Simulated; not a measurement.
**Calculated with an electronic-structure code: YSn₂, settings compared**

Launch command:

```bash
dft run input.yaml --threads 1 --pin off --max-ram 2560MiB --backend cpu --events-out ev --progress --plain --runs-dir out
```

input.yaml:

```yaml
crystal:
  lattice:
    - [4.399472, 0.0, 0.0]
    - [2.199736, -8.409566, 0.0]
    - [0.0, 0.0, -4.316668]
  atoms:
    - { symbol: Sn, position: [0.4401, 0.1198, 0.75] }
    - { symbol: Sn, position: [0.5599, 0.8802, 0.25] }
    - { symbol: Sn, position: [0.7492, 0.5016, 0.75] }
    - { symbol: Sn, position: [0.2508, 0.4984, 0.25] }
    - { symbol: "Y", position: [0.1034, 0.7932, 0.75] }
    - { symbol: "Y", position: [0.8966, 0.2068, 0.25] }
  symmetry: { tolerance: 0.0003 }
kpoints:
  mp_grid: { grid: [4, 4, 4], shift: [0, 0, 0] }
magnetization:
  spin_polarized: false
scf:
  occupations: { method: fermi_dirac }
hamiltonian:
  pseudopotentials: { kind: paw }
  xc: pbe
basis:
  ecutwfc: 420
output:
  forces: true
  stress: true
  eigenvalues: true
```

Origin of the cell: a known structure type with other elements, at an estimated volume, so it need not be a known compound.

The smearing width isn't typed, so it takes its default of 0.1 eV.

Output of this run (shortened):

```
SCF iter   1: F=—  HF=-31797.853576 eV  Δρ=2.04e-3  dr2=2.74e-2  defer=4
SCF iter   2: F=—  HF=-31797.853307 eV  Δρ=1.32e-3  dr2=1.31e-2  defer=2
SCF iter   3: F=—  HF=-31797.851903 eV  Δρ=2.62e-4  dr2=4.02e-4  defer=2
SCF iter   4: F=—  HF=-31797.851860 eV  Δρ=1.17e-4  dr2=3.11e-5  defer=2
SCF iter   5: F=—  HF=-31797.851862 eV  Δρ=2.72e-5  dr2=2.86e-6  defer=2
SCF iter   6: F=—  HF=-31797.851862 eV  Δρ=7.80e-6  dr2=2.75e-7  defer=2
SCF iter   7: F=-31797.851862 eV  HF=-31797.851862 eV  Δρ=2.76e-6  dr2=1.79e-8
SCF 1 converged in 7 iterations: F = -31797.851862 eV  dr2 = 1.79e-8
SCF converged after 7 iterations
Free energy (F): -31797.851862 eV
Harris-Foulkes:  -31797.851862 eV  (|F-HF|=7.70e-9)
Internal energy: -31797.754705 eV  (E = F + TS)
E sigma→0 (E₀):  -31797.803283 eV
Entropy (-TS):   -0.097157 eV (-16.193 meV/atom)
Fermi energy:    11.095915 eV
--- Per-component energies (eV) ---
  E_band       = -493.223452
  E_kinetic    = 1361.204630
  E_local      = -4512.403763  (includes V_loc(G=0)·N_el)
  E_nonlocal   = -29.500541
  E_hartree    = 2503.169181
  E_xc         = -1878.594352
  E_vxc        = -785.241878  (∫ρ·V_xc dr)
  E_paw        = -22199.628005  (= ΣΔE_a)
  E_vpaw       = -1533.615648  (= ΣTr[D̂ρ^β])
  E_aug_tail   = 0.000003  (compensation charges beyond the density's cutoff)
  E_ewald      = -7042.001858
  E_smearing   = -0.097157  (= −TS)
  Σ components = -31797.851862   (vs F -31797.851862, Δ=0.00e0)
--- Forces (eV/Å), atoms counted from 1 ---
  atom   1  Sn     0.000000    -0.189283     0.000000
  atom   2  Sn    -0.000000     0.189283     0.000000
  atom   3  Sn     0.000000    -0.050728     0.000000
  atom   4  Sn    -0.000000     0.050728     0.000000
  atom   5  Y     -0.000000    -0.236895     0.000000
  atom   6  Y      0.000000     0.236895     0.000000
  max |Σ_I F_I| component: 2.78e-17 eV/Å
--- Stress (GPa, compression-positive) ---
        0.097926       0.000000      -0.000000
        0.000000       0.053206       0.000000
       -0.000000       0.000000       1.506914
  P = ⅓ Tr σ = 0.5527 GPa (5.527 kbar)
```

The same input was run again with these changes:

1. `scf.occupations.method` fermi_dirac → gaussian; `scf.occupations.width` default → 0.15; `hamiltonian.hubbard` default → { sites: [{ species: "Y", l: d, u_eff: 6.0 }], double_counting: fll }; `magnetization` { spin_polarized: false } → { spin_polarized: true } (starts: ferro); typed moments: Sn1 3, Sn2 3, Sn3 3, Sn4 2, Y5 2, Y6 1
2. `scf.algorithm` default → direct_min; `scf.initial_density.chi_scale` default → 0.3; `hamiltonian.dispersion` default → d3bjatm
3. `scf.occupations.method` fermi_dirac → tetrahedron
4. `magnetization` { spin_polarized: false } → { spin_polarized: true, initial_magnetization: 1 }; `scf.max_iter` default → 50; typed moments: none

| run | end | SCF iterations | P (GPa) | max force component (eV/Å) | moment (μB) | ΔE(σ→0) (meV/atom) |
| --- | --- | --- | --- | --- | --- | --- |
| base | converged | 7 | 0.55 | 0.237 | – | 0 |
| 1 | converged | 25 | 7.33 | 0.249 | 0.00 | – |
| 2 | converged | 9 | -1.63 | 0.227 | – | – |
| 3 | converged | 7 | 0.47 | 0.252 | – | -4.36 |
| 4 | converged | 11 | 0.55 | 0.237 | 0.00 | 0.00 |

Energies are compared only where functional, datasets, charge and starting cell are the same.

Caveats of the base run: the k mesh is coarse if the cell is a metal.

Run 1: a starting moment was lost; typed moments were cut to what the open shells hold.
Run 3: forces and stress under tetrahedra may miss the slope of the energy.
Run 4: a starting moment was lost.

The base run took 8.8 s on 1 thread of Intel(R) Xeon(R) Platinum 8259CL CPU @ 2.50GHz (Skylake/Cascade Lake) (shared host), peak memory 0.58 GiB, from the program's own first density.
